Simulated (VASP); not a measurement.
# H2OF (P1) in VASP: single point with r2SCAN

Aim: the single point of H2OF with r2SCAN.

All numbers are computed with VASP 6.6.1; they aren't measurements. Logs are shortened: lines on timing, memory, paths and dates and some standing lists are left out, and cuts for length are marked.

**1. The structure**

The typed cell holds 16 atoms: a = 9.471 Å, b = 2.783 Å, c = 4.222 Å, α = 92.07°, β = 88.83°, γ = 93.28°.

The cell was built by a generator and needn't be a form met in nature.

**2. Single point, r2SCAN**

The input, POSCAR:

```
H2OF
1.0
    9.4671504500     -0.2652852900      0.0924188300
   -0.0807288900      2.7811355800     -0.0499703400
    0.0426180600     -0.0757221100      4.2206994600
H O F
8 4 4
Direct
    0.1389190000      0.7463670000      0.5369190000
    0.3628170000      0.2505700000      0.0261860000
    0.6380660000      0.7411640000      0.9643390000
    0.8611710000      0.2600990000      0.4656560000
    0.9396990000      0.7443740000      0.8983430000
    0.5608410000      0.2363340000      0.4050950000
    0.4339590000      0.7493570000      0.5964640000
    0.0633860000      0.2512570000      0.0974740000
    0.4500850000      0.7582970000      0.7880800000
    0.0527930000      0.2402870000      0.2887140000
    0.9477270000      0.7396210000      0.7145320000
    0.5523660000      0.2515150000      0.2175500000
    0.2049240000      0.2506100000      0.7790070000
    0.2957120000      0.7597810000      0.2795860000
    0.7028870000      0.2474970000      0.7338860000
    0.7964380000      0.7494980000      0.2262320000
```

The input, INCAR.step1:

```
PREC = Accurate
ENCUT = 520
ISMEAR = 0
SIGMA = 0.0936
LREAL = Auto
LASPH = True
NELM = 100
NBANDS = 44
GGA = PE
ALGO = Normal
EDIFF = 1E-4
LWAVE = True
LCHARG = False
```

The input, INCAR.step2:

```
PREC = Accurate
ENCUT = 520
EDIFF = 1E-6
ISMEAR = 0
SIGMA = 0.0936
LREAL = Auto
LASPH = True
NELM = 100
ALGO = Normal
ISIF = 2
LWAVE = False
LCHARG = False
METAGGA = R2SCAN
LMIXTAU = True
NBANDS = 44
ISTART = 1
```

The input, KPOINTS:

```
Automatic mesh
0
Gamma
  2 6 4
  0.5 0 0
```

Potentials or basis: VASP PAW PBE potentials, release 64 (H, O, F).

Run with:

```console
$ cat potpaw_PBE.64/H/POTCAR potpaw_PBE.64/O/POTCAR potpaw_PBE.64/F/POTCAR > POTCAR
$ cp INCAR.step1 INCAR
$ mpirun -np 1 vasp_std > vasp.out
$ cp INCAR.step2 INCAR
$ mpirun -np 1 vasp_std > vasp.out
```

OUTCAR:

```text
PREC = Accurate
   ENCUT = 520
   EDIFF = 1E-6
   ISMEAR = 0
   LREAL = Auto
   LASPH = True
   NELM = 100
   ISIF = 2
   METAGGA = R2SCAN
   ISTART = 1

 ion  position               nearest neighbor table
   1  0.139  0.746  0.537-
   2  0.363  0.251  0.026-
   3  0.638  0.741  0.964-
   4  0.861  0.260  0.466-
   5  0.940  0.744  0.898-  11 0.78
   6  0.561  0.236  0.405-  12 0.80
   7  0.434  0.749  0.596-   9 0.83
   8  0.063  0.251  0.097-  10 0.81
   9  0.450  0.758  0.788-   7 0.83
  10  0.053  0.240  0.289-   8 0.81
  11  0.948  0.740  0.715-   5 0.78
  12  0.552  0.252  0.218-   6 0.80
  13  0.205  0.251  0.779-
  14  0.296  0.760  0.280-
  15  0.703  0.247  0.734-
  16  0.796  0.749  0.226-

  LATTYP: Found a triclinic cell.
 ALAT       =     2.7827557031
 B/A-ratio  =     3.8478628538
 C/A-ratio  =     1.5170551185
 COS(alpha) =     0.0008020602
 COS(beta)  =     0.0361726164
 COS(gamma) =     0.4692037262

  Lattice vectors:

 A1 = (  -0.0807288900,   2.7811355800,  -0.0499703400)
 A2 = (   9.3056926700,   5.2969858700,  -0.0075218500)
 A3 = (  -0.0426180600,   0.0757221100,  -4.2206994600)

Analysis of symmetry for initial positions (statically):
=====================================================================
 Subroutine PRICEL returns:
 Original cell was already a primitive cell.

 Routine SETGRP: Setting up the symmetry group for a
 triclinic supercell.

 Subroutine GETGRP returns: Found  1 space group operations
 (whereof  1 operations were pure point group operations)
 out of a pool of  2 trial point group operations.

The static configuration has the point symmetry C_1 .

Analysis of symmetry for dynamics (positions and initial velocities):
=====================================================================
 Subroutine PRICEL returns:
 Original cell was already a primitive cell.

 Routine SETGRP: Setting up the symmetry group for a
 triclinic supercell.

 Subroutine GETGRP returns: Found  1 space group operations
 (whereof  1 operations were pure point group operations)
 out of a pool of  2 trial point group operations.

The dynamic configuration has the point symmetry C_1 .

 Subroutine INISYM returns: Found  1 space group operations
 (whereof  1 operations are pure point group operations),
 and found     1 'primitive' translations

----------------------------------------------------------------------------------------

                                     Primitive cell

  volume of cell :     110.9926

  direct lattice vectors                    reciprocal lattice vectors
     9.467150450 -0.265285290  0.092418830     0.105723777  0.003050679 -0.001012803
    -0.080728890  2.781135580 -0.049970340     0.010024917  0.359970569  0.006356882
     0.042618060 -0.075722110  4.220699460    -0.002196299  0.004195018  0.237024992

  length of vectors
     9.471317499  2.782755703  4.221593783     0.105772631  0.360166238  0.237072286

  position of ions in fractional coordinates (direct lattice)
     0.138919000  0.746367000  0.536919000
     0.362817000  0.250570000  0.026186000
     0.638066000  0.741164000  0.964339000
     0.861171000  0.260099000  0.465656000
     0.939699000  0.744374000  0.898343000
     0.560841000  0.236334000  0.405095000
[... 8 lines left out ...]
     0.702887000  0.247497000  0.733886000
     0.796438000  0.749498000  0.226232000

  ion indices of the primitive-cell ions
   primitive index   ion index
                 1           1
                 2           2
                 3           3
                 4           4
                 5           5
                 6           6
[... 8 lines left out ...]
                15          15
                16          16

----------------------------------------------------------------------------------------

 KPOINTS: Automatic mesh

Automatic generation of k-mesh.
 Grid dimensions read from file:
 generate k-points for:    2    6    4

 Generating k-lattice:

  Cartesian coordinates                     Fractional coordinates (reciprocal lattice)
     0.052861888  0.001525340 -0.000506402     0.500000000  0.000000000 -0.000000000
     0.001670820  0.059995095  0.001059480     0.000000000  0.166666667  0.000000000
    -0.000549075  0.001048755  0.059256248     0.000000000  0.000000000  0.250000000

  Length of vectors
     0.052886315  0.060027706  0.059268072

  Shift w.r.t. Gamma in fractional coordinates (k-lattice)
     0.500000000  0.000000000  0.000000000

 Subroutine IBZKPT returns following result:
 ===========================================

 Found     24 irreducible k-points:

 Following reciprocal coordinates:
            Coordinates               Weight
  0.250000  0.000000 -0.000000      2.000000
  0.250000  0.166667  0.000000      2.000000
 -0.250000  0.166667  0.000000      2.000000
  0.250000  0.333333  0.000000      2.000000
 -0.250000  0.333333  0.000000      2.000000
  0.250000  0.500000  0.000000      2.000000
[... 16 lines left out ...]
 -0.250000  0.333333  0.500000      2.000000
  0.250000  0.500000  0.500000      2.000000
   k-points           NKPTS =     24   k-points in BZ     NKDIM =     24   number of bands    NBANDS=     44
   number of dos      NEDOS =    301   number of ions     NIONS =     16
   total plane-waves  NPLWV =  53760
   dimension x,y,z NGX =    70 NGY =   24 NGZ =   32
   dimension x,y,z NGXF=   140 NGYF=   48 NGZF=   64
   ions per type =               8   4   4
   NGX,Y,Z   is equivalent  to a cutoff of  12.29, 14.34, 12.60 a.u.
   NGXF,Y,Z  is equivalent  to a cutoff of  24.57, 28.68, 25.20 a.u.
 SYSTEM =  unknown system
   PREC   = accura    normal or accurate (medium, high low for compatibility)
   ISTART =      1    job   : 0-new  1-cont  2-samecut
   ICHARG =      0    charge: 1-file 2-atom 10-const
   ISPIN  =      1    spin polarized calculation?
   LNONCOLLINEAR =      F non collinear calculations
   LSORBIT =      F    spin-orbit coupling
   LASPH  =      T    aspherical Exc in radial PAW
   ENCUT  =  520.0 eV  38.22 Ry    6.18 a.u.  17.61  5.17  7.85*2*pi/ulx,y,z
   NELM   =    100;   NELMIN=  2; NELMDL=  0     # of ELM steps
   EDIFF  = 0.1E-05   stopping-criterion for ELM
   LREAL  =      T    real-space projection
   EDIFFG = 0.1E-04   stopping-criterion for IOM
   NSW    =      0    number of steps for IOM
   IBRION =     -1    ionic relax: 0-MD 1-quasi-New 2-CG
   NFREE  =      0    steps in history (QN), initial steepest desc. (CG)
   ISIF   =      2    stress and relaxation
   ISYM   =      2    0-nonsym 1-usesym 2-fastsym
   POTIM  = 0.5000    time-step for ionic-motion
   TEBEG  =    0.0;   TEEND  =   0.0 temperature during run
   PSTRESS=    0.0 pullay stress
   NELECT =      60.0000    total number of electrons
   NUPDOWN=      -1.0000    fix difference up-down
   EMIN   =  10.00;   EMAX   =-10.00  energy-range for DOS
   EFERMI =   0.00;   METHOD = LEGACY
   ISMEAR =     0;   SIGMA  =   0.09  broadening in eV -4-tet -1-fermi 0-gaus
   EFERMI_NEDOS =   21; number of points for ismear=-14 and -15
   IALGO  =     38    algorithm
   IMIX   =      4    mixing-type and parameters
     AMIX     =   0.40;   BMIX     =  1.00
     AMIX_MAG =   1.60;   BMIX_MAG =  1.00
  volume/ion in A,a.u.               =       6.94        46.81
  Fermi-wavevector in a.u.,A,eV,Ry     =   1.333605  2.520148 24.198000  1.778503
  Thomas-Fermi vector in A             =   2.462451
   LORBIT       =      0    0 simple, 1 ext, 2 COOP (PROOUT), +10 PAW based schemes
   METAGGA = R2SCAN    functional components
   LHFCALC =     F    Hartree Fock is set to
   AEXX    =    0.0000 exact exchange contribution
   IVDW    =     0    specifies the selected vdW correction
   LEPSILON=     F    determine dielectric tensor
   LRPA    =     F    only Hartree local field effects (RPA)
 non-spin polarized calculation
 Gauss-broadening in eV      SIGMA  =   0.09
  energy-cutoff  :      520.00
  volume of cell :      110.99
 maximum number of plane-waves:      3006
 NGX is ok and might be reduce to    70
   NGX = 35   NGY = 11   NGZ = 15

 number of electron      60.0000014 magnetization

 Free energy of the ion-electron system (eV)
  ---------------------------------------------------
  ext. energy  EPLUGINS =         0.00000000
  ---------------------------------------------------
  free energy    TOTEN  =       -57.68716719 eV

  energy without entropy =      -57.61541978  energy(sigma->0) =      -57.65129348

 E-fermi :  -2.4746     XC(G=0): -10.4581

 val. band max:       -2.4786602867   @ k =  -0.2500  -0.1667   0.2500
 cond. band min:      -2.4731467927   @ k =   0.2500   0.0000   0.2500
 fundamental gap:      0.0055134940
 Fermi energy:        -2.4746389960

 k-point     1 :       0.2500    0.0000   -0.0000
  band No.  band energies     occupation
      1     -24.3672      2.00000
      2     -24.2199      2.00000
      3     -23.5767      2.00000
      4     -23.4543      2.00000
      5     -22.8566      2.00000
      6     -22.6857      2.00000
[... 34 lines left out ...]
     41      13.4185      0.00000
     42      13.5971      0.00000

 k-point     2 :       0.2500    0.1667    0.0000
  band No.  band energies     occupation
      1     -24.2273      2.00000
      2     -24.1184      2.00000
      3     -23.5294      2.00000
      4     -23.4373      2.00000
      5     -22.7532      2.00000
      6     -22.5926      2.00000
[... 34 lines left out ...]
     41      13.7566      0.00000
     42      13.9025      0.00000

 k-point     3 :      -0.2500    0.1667    0.0000
  band No.  band energies     occupation
      1     -24.2424      2.00000
      2     -24.0964      2.00000
      3     -23.5434      2.00000
      4     -23.4314      2.00000
      5     -22.7623      2.00000
      6     -22.5793      2.00000
[... 896 lines left out ...]
      3     -23.5839      2.00000
      4     -23.5569      2.00000
      5     -22.5132      2.00000
      6     -22.3122      2.00000
[... 34 lines left out ...]
     41      14.1424      0.00000
     42      14.4804      0.00000

 k-point    24 :       0.2500    0.5000    0.5000
  band No.  band energies     occupation
      1     -23.6007      2.00000
      2     -23.5584      2.00000
      3     -23.4978      2.00000
      4     -23.4829      2.00000
      5     -22.4394      2.00000
      6     -22.2293      2.00000
[... 34 lines left out ...]
     41      14.1393      0.00000
     42      14.3703      0.00000
 [bands above 42 left out]

------------------------ aborting loop because EDIFF is reached ----------------------------------------

  FORCE on cell =-STRESS in cart. coord.  units (eV):
  Direction    XX          YY          ZZ          XY          YZ          ZX
  --------------------------------------------------------------------------------------
  -------------------------------------------------------------------------------------
  Total       -9.7520536    -11.8558200     49.1053244     -1.0598629     -2.6736353      0.9249353
  in kB     -140.7708588   -171.1387189    708.8351812    -15.2991173    -38.5939165     13.3514374
  external PRESSURE =     132.3085345 kB  Pullay stress =       0.0000000 kB

 VOLUME and BASIS-vectors are now :
 -----------------------------------------------------------------------------
  energy-cutoff  :      520.00
  volume of cell :      110.99
      direct lattice vectors                 reciprocal lattice vectors
     9.467150450 -0.265285290  0.092418830     0.105723777  0.003050679 -0.001012803
    -0.080728890  2.781135580 -0.049970340     0.010024917  0.359970569  0.006356882
     0.042618060 -0.075722110  4.220699460    -0.002196299  0.004195018  0.237024992

 POSITION                                       TOTAL-FORCE (eV/Angst)
 -----------------------------------------------------------------------------------
      1.27780      1.99824      2.24172         0.496249      0.102626      0.053357
      3.41573      0.59864      0.13153        -0.406764     -0.155470     -0.161692
      6.02193      1.81899      4.09212         0.497779     -0.117255     -0.311291
      8.15168      0.45965      2.03199        -0.375427      0.131229     -0.112869
      8.87446      1.75289      3.84129        -2.433240     -0.199106     21.317757
      5.30775      0.47782      1.74981         2.541932     -1.203090     17.112179
[... 8 lines left out ...]
      6.66563      0.44629      3.15010        -0.241644      0.047906      0.463371
      7.48913      1.85604      0.99101         0.232664      0.371559      0.658115
 -----------------------------------------------------------------------------------
    total drift:                               -0.007370      0.003750     -0.002546

  FREE ENERGIE OF THE ION-ELECTRON SYSTEM (eV)
  ---------------------------------------------------
  free  energy   TOTEN  =       -57.6871671863 eV

  energy  without entropy=      -57.6154197757  energy(sigma->0) =      -57.65129348
```

Run time: 6.7 min. Hardware: 1 thread of Intel Xeon Platinum 8559C (Emerald Rapids), shared host; peak memory 0.26 GiB.

What came out:

- Free energy: -57.6872 eV
- Pressure: 13.2 GPa
- Largest force: 21.762 eV/Å
- Band gap on the k mesh: none (metal or under the smearing width)

Forces on the atoms (eV/Å):
```
H     0.496   0.103   0.053
H    -0.407  -0.155  -0.162
H     0.498  -0.117  -0.311
H    -0.375   0.131  -0.113
H    -2.433  -0.199  21.318
H     2.542  -1.203  17.112
H    -3.158  -0.045 -13.099
H     2.233   0.907 -15.107
O     2.622  -0.142  13.475
O    -1.969  -0.541  15.377
O     2.173  -0.361 -21.650
O    -2.146   1.503 -17.182
F    -0.101  -0.382  -0.461
F     0.034   0.083  -0.371
F    -0.242   0.048   0.463
F     0.233   0.372   0.658
```

Caveat: the k mesh is coarse (spacing up to 0.38 Å⁻¹), so the values aren't converged; the PAW data sets were made with another functional, which shifts forces and pressure a little.
